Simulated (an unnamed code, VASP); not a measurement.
# One calculation of Ti2C, two programs

The input POSCAR:

```
Ti2C
1.0
    3.0246500000      0.0000000000      0.0000000000
   -1.5123200000      2.6194200000      0.0000000000
    0.0000000000      0.0000000000      4.8383900000
Ti C
2 1
Direct
    0.3333300000      0.6666700000      0.7593300000
    0.6666700000      0.3333300000      0.2406700000
    0.0000000000      0.0000000000      0.0000000000
```

The input INCAR.step1:

```
SYSTEM = Ti2C
ALGO = Normal
EDIFF = 1E-5
ENCUT = 520
GGA = PE
ISIF = 2
ISMEAR = -1
LASPH = .TRUE.
LCHARG = .FALSE.
LREAL = .FALSE.
LWAVE = .TRUE.
NBANDS = 21
NELM = 60
PREC = Accurate
SIGMA = 0.05
```

INCAR.step2

```
SYSTEM = Ti2C
AEXX = 0.25
ALGO = Normal
EDIFF = 1E-6
ENCUT = 520
GGA = PE
HFSCREEN = 0.1
ISIF = 2
ISMEAR = -1
ISTART = 1
LASPH = .TRUE.
LCHARG = .FALSE.
LHFCALC = .TRUE.
LREAL = .FALSE.
LWAVE = .FALSE.
NBANDS = 21
NELM = 60
PREC = Accurate
PRECFOCK = Fast
SIGMA = 0.05
```

File KPOINTS:

```
k-points
0
G
  5 5 3
  0 0 0
```

The input input.yaml:

```yaml
crystal:
  lattice:
    - [3.02465, 0.0, 0.0]
    - [-1.51232, 2.61942, 0.0]
    - [0.0, 0.0, 4.83839]
  atoms:
    - { symbol: Ti, position: [0.33333, 0.66667, 0.75933] }
    - { symbol: Ti, position: [0.66667, 0.33333, 0.24067] }
    - { symbol: C, position: [0.0, 0.0, 0.0] }
hamiltonian:
  xc: { exchange: pbe, correlation: pbe, exx: { coeff: 0.25, omega: 0.1 } }
  pseudopotentials: { kind: paw }
kpoints:
  mp_grid: { grid: [5, 5, 3] }
scf:
  occupations: { method: fermi_dirac, width: 0.05 }
output:
  forces: true
  stress: true
  eigenvalues: true
```

The cell was built by a generator and needn't be a form met in nature.

Alike in both runs: task single point; functional HSE(alpha, omega); k mesh 5 × 5 × 3; occupations fermi-dirac, width 0.05 eV; no spin polarisation.

```csv
,VASP,unnamed code
version,VASP 6.6.1,unnamed code
potentials or method,"VASP PAW PBE potentials, release 64 (Ti_sv, C)",unnamed-code PAW
plane-wave cutoff (eV),520,420
valence electrons in the cell,28,28
```

VASP gave:

* gap on the k mesh at the Fermi level (eV): none
* pressure (GPa): 1.8
* largest component of the traceless stress (GPa): 1.50
* rms of the force components (eV/Å): 0.139

Task: Estimate the unnamed code's values.

Result: gap on the k mesh at the Fermi level (eV): none; pressure (GPa): 2.2; largest component of the traceless stress (GPa): 1.48; rms of the force components (eV/Å): 0.153.

Atom by atom the forces differ by 0.019 eV/Å (rms over components). A gap of «none» marks a metal or a gap that the smearing closes.

Caveats: the k mesh is coarse (spacing up to 0.48 Å⁻¹), so the values aren't converged, least of all with exact exchange; the PAW data sets were made with another functional, which shifts forces and pressure a little (VASP); the PAW data sets come from PBE, with cores solved anew for the run's functional, which leaves a small shift of forces and pressure (unnamed code); the thresholds are loose for stress (unnamed code).

Cost of the runs:

- unnamed code: 23 s of wall time on 1 NVIDIA H100 GPU, with 2 threads of an AMD EPYC 7R13 (Zen 3).

Each run was timed once on a host shared with other jobs, which can slow it. A time includes anything else that the run computed. The unnamed code was a development build.
